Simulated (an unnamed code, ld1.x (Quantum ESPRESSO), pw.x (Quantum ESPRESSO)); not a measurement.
# Equation-of-state test of one TM potential (Mo)

* Element: molybdenum
* Generator: ld1.x (Quantum ESPRESSO) 7.5
* Type: norm-conserving Troullier–Martins (Kleinman–Bylander form)
* Functional: LDA (PW92)
* Relativity: scalar-relativistic
* Frozen core: [Kr]
* Valence charge: 6
* Reference configuration: 4d5 5s1 5p0
* Partial waves: 5p (bound, empty): rc 2.80 bohr; 4d (bound): rc 2.50 bohr; 5s (bound): rc 2.30 bohr
* Local potential: the s channel
* Core correction: none

Crystal test: fcc Mo in pw.x 7.5, no spin, 14³ k-points, Fermi–Dirac smearing 0.01 Ry, cutoffs 45/180 Ry. The reference is all-electron LAPW (unnamed code) with the same functional, mesh and smearing; V0 and B0 come from Birch–Murnaghan fits to the pressures at five volumes. Errors are pseudo minus all-electron; Δ is the rms difference of the E(V) curves that follow from these fits, minima aligned, over ±6 % about the mean V0. Mesh and smearing are coarse, so the numbers serve the comparison and aren't converged zero-temperature values; the lattice is a test structure that the element need not adopt.

```csv
V (Å³/atom),P all-electron (GPa),P pseudo (GPa)
14.493,15.36,22.21
14.875,7.32,13.49
15.256,0.23,5.78
15.637,-6.02,-1.03
16.019,-11.54,-7.05
```

All-electron: a0 = 3.938 Å (V0 = 15.27 Å³/atom), B0 = 265.2 GPa.

Pseudopotential: mean pressure error (GPa): +5.61; a0 (Å): 3.964; a0 error (%): +0.67; B0 error (%): +0.5; Δ (meV/atom): 18.0. The largest radius (2.80 bohr) exceeds half the bond length (2.63 bohr), so the spheres overlap, which is one possible source of error among others. This is a poor potential for the solid.

Question: At the middle volume, how do free energy and pressure move when the wave cutoff is lowered (ecutrho kept at four times it)?

Answer:

| cutoff (Ry) | shift of F (meV/atom) | shift of P (GPa) |
| --- | --- | --- |
| 20 | +2821.8 | -114.37 |
| 27 | +248.9 | -18.15 |
| 36 | +5.0 | -0.21 |

Input at the middle volume:

```
&control
  calculation='scf', prefix='x', pseudo_dir='./', outdir='./tmp', tstress=.true., disk_io='none'
/
&system
  ibrav=0, nat=1, ntyp=1, ecutwfc=45, ecutrho=180, nbnd=10,
  occupations='smearing', smearing='fd', degauss=0.01
/
&electrons
  conv_thr=1e-09, mixing_beta=0.4, electron_maxstep=70
/
ATOMIC_SPECIES
Mo 1.0 Mo.UPF
CELL_PARAMETERS angstrom
  0.00000000 1.96850669 1.96850669
  1.96850669 0.00000000 1.96850669
  1.96850669 1.96850669 0.00000000
ATOMIC_POSITIONS crystal
Mo 0.0000 0.0000 0.0000
K_POINTS automatic
14 14 14 0 0 0
```

```bash
pw.x < Mo.scf.in > Mo.scf.out
```

Lines of the output:

```
Message from routine setup:
     using ibrav=0 with symmetry is DISCOURAGED, use correct ibrav instead
     lattice parameter (alat)  =       5.2608  a.u.
     unit-cell volume          =     102.9526 (a.u.)^3
     number of electrons       =         6.00
     number of Kohn-Sham states=           10
     kinetic-energy cutoff     =      45.0000  Ry
     charge density cutoff     =     180.0000  Ry
     scf convergence threshold =      1.0E-09
     Exchange-correlation= PW
     number of k points=   104  Fermi-Dirac smearing, width (Ry)=  0.0100
     iteration #  1     ecut=    45.00 Ry     beta= 0.40
     total energy              =     -16.19725374 Ry
     estimated scf accuracy    <       0.08343871 Ry
     iteration #  2     ecut=    45.00 Ry     beta= 0.40
     total energy              =     -16.19461731 Ry
     estimated scf accuracy    <       0.01388292 Ry
     iteration #  3     ecut=    45.00 Ry     beta= 0.40
     total energy              =     -16.19668494 Ry
     estimated scf accuracy    <       0.00015644 Ry
     iteration #  4     ecut=    45.00 Ry     beta= 0.40
     total energy              =     -16.19669957 Ry
     estimated scf accuracy    <       0.00002974 Ry
     iteration #  5     ecut=    45.00 Ry     beta= 0.40
     total energy              =     -16.19670513 Ry
     estimated scf accuracy    <       0.00000264 Ry
     iteration #  6     ecut=    45.00 Ry     beta= 0.40
     total energy              =     -16.19670543 Ry
     estimated scf accuracy    <       0.00000003 Ry
     iteration #  7     ecut=    45.00 Ry     beta= 0.40
     total energy              =     -16.19670545 Ry
     estimated scf accuracy    <       0.00000001 Ry
     iteration #  8     ecut=    45.00 Ry     beta= 0.40
     total energy              =     -16.19670545 Ry
     estimated scf accuracy    <          2.3E-09 Ry
     iteration #  9     ecut=    45.00 Ry     beta= 0.40
     the Fermi energy is    14.0016 ev
!    total energy              =     -16.19670545 Ry
     estimated scf accuracy    <          6.3E-12 Ry
     smearing contrib. (-TS)   =      -0.00510454 Ry
     The total energy is F=E-TS. E is the sum of the following terms:
     one-electron contribution =       9.82536133 Ry
     hartree contribution      =       0.37174600 Ry
     xc contribution           =      -4.20352504 Ry
     ewald contribution        =     -22.18518319 Ry
     convergence has been achieved in   9 iterations
          total   stress  (Ry/bohr**3)                   (kbar)     P=       57.79
     Message from routine punch:
     Nothing written, as per user request (disk_io='none')
```

The run at the middle volume (104 k-points, 9 iterations) took about 7.5 s on one core of a shared host (Neoverse-V1, 32 threads, 247 GiB, load 21).
